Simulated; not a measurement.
YCu:

```
Y Cu
1.0
     0.00000    2.87800    2.87800
     2.87800    0.00000    2.87800
     2.87800    2.87800    0.00000
Y Cu
1 1
Direct
  0.50000 0.50000 0.50000
  0.00000 0.00000 0.00000
```

The cell was built by a generator and needn't be a form met in nature.

Base run:

```yaml
Program: an electronic-structure code
Functional: RPBE
Potentials_or_basis: built-in PAW
Cutoff: 420 eV
Density_cutoff: 1680 eV
k_mesh: 8 × 8 × 8
Occupations: fermi-dirac, width 0.05 eV
Spin: no spin polarisation
```

Its results: band gap on the k mesh none (metal or under the smearing width); pressure 2.1 GPa.

Task: The run is repeated on the same cell with these changes: functional from RPBE to LDA. What comes out?

Result: Band gap on the k mesh none (metal or under the smearing width); pressure -5.2 GPa.

LDA binds more tightly than RPBE, so the same cell stands under less pressure.

Caveats: the PAW data sets come from PBE, with cores solved anew for the run's functional, which leaves a small shift of forces and pressure; the potentials were made for another functional, which shifts forces and pressure (some runs).

Not every run made on this cell is shown here.

Wall times with 2 atoms in the input: RPBE band structure, 1.9 s; LDA band structure, 2.5 s. They ran on 2 threads of Arm Neoverse V2. Launch command: `dft run input.yaml --threads 2 --pin off --max-ram 5632MiB --backend cpu --events-out ev --progress --plain --runs-dir out`. Each time covers all that its run computed. The hosts were shared, and the program was a development build.
